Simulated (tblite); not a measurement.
## CsCl: one setting at a time in tblite

Simulated with tblite 0.8.0. This is a test of settings. The cell was built from a prototype and was relaxed with r2SCAN in plane waves (unnamed code). It may be hypothetical. It is a single sheet, repeated along a and b, with vacuum along c. All runs are without spin polarisation.

In-plane lattice: a = 5.708 Å, b = 5.708 Å, γ = 120.0°; thickness between the outer nuclei 0.00 Å. Cs has 3 Cl at 3.30 Å; Cl has 3 Cs at 3.30 Å.

The base run uses GFN2-xTB on a cluster of 8 atoms.

```python
import json
from ase import Atoms
from ase.build import make_supercell
from ase.units import Bohr, GPa, Hartree
from tblite.interface import Calculator

atoms = Atoms(['Cs', 'Cl'],
              cell=[[5.708009, 0.0, 0.0], [-2.854005, 4.943281, 0.0], [0.0, 0.0, 24.6]],
              scaled_positions=[[0.333333, 0.666667, 0.33343], [0.666667, 0.333333, 0.333236]],
              pbc=True)
cluster = make_supercell(atoms, [[2, 0, 0], [0, 2, 0], [0, 0, 1]])
calc = Calculator('GFN2-xTB', cluster.numbers, cluster.positions / Bohr, lattice=cluster.cell[:] / Bohr, periodic=cluster.pbc)
calc.set('temperature', 0.02 / Hartree)
calc.set('max-iter', 150)
res = calc.singlepoint()
levels = res.get('orbital-energies') * Hartree
nv = round(res.get('orbital-occupations').sum() / 2)
cells = len(cluster) // len(atoms)
out = {'energy_per_cell': res.get('energy') * Hartree / cells, 'homo': levels[nv - 1], 'lumo': levels[nv],
       'stress': (-res.get('virial') * Hartree / cluster.get_volume() / GPa).tolist(), 'charges': res.get('charges')[:len(atoms)].tolist(), 'electrons': 2 * nv / cells}
json.dump(out, open('results.json', 'w'))
for key, value in out.items():
    print(key, value)
```

Command: `python run.py`. It took 0.79 s on 1 thread of Arm Neoverse V1, on a shared host, peak memory 0.09 GiB.

It converged with a gap of 3.90 eV. xTB was fitted to molecules, so gaps, charges and pressures of solids can be far off.

Each further run moved one setting: accuracy (scale of the thresholds); temperature (electronic temperature in eV); max-iter (limit on cycles); cluster (size of the cluster in conventional cells). Changes are from the base run, which isn't itself converged in every setting; energies of another Hamiltonian, functional, basis or charge aren't compared, and those at a high electronic temperature are mostly its entropy term.

| setting | how it ended | gap change (eV) | energy change (meV/atom) | pressure change (GPa) | time (s) |
| --- | --- | --- | --- | --- | --- |
| accuracy = 0.01 | converged | 0.00 | 0.0 | – | 0.8 |
| temperature = 0.1 | converged | 0.00 | 0.0 | – | 0.8 |
| temperature = 0.001 | converged | 0.00 | 0.0 | – | 0.79 |
| max-iter = 2 (poor on purpose) | not converged | – | – | – | 0.77 |
| cluster = 1x1x1 (poor on purpose) | converged | -2.20 | 514.1 | – | 0.73 |
| cluster = 3x3x1 | converged | -0.12 | -68.2 | – | 0.91 |

accuracy = 0.01 changes nothing that matters here. temperature = 0.1 changes nothing that matters here. temperature = 0.001 changes nothing that matters here. With max-iter = 2 the cycle ended unconverged.

The end of the log, shortened, for max-iter = 2:

```
------------------------------------------------------------
  cycle        total energy    energy error   density error
------------------------------------------------------------
      1     -19.27307590311  -1.9273798E+01   2.8949904E-01
      2     -19.32630168482  -5.3225782E-02   1.6396507E-01
------------------------------------------------------------
 total:                                   0.059 sec
tblite.exceptions.TBLiteRuntimeError: SCF not converged in 2 cycles
```

Spin-orbit coupling is left out.
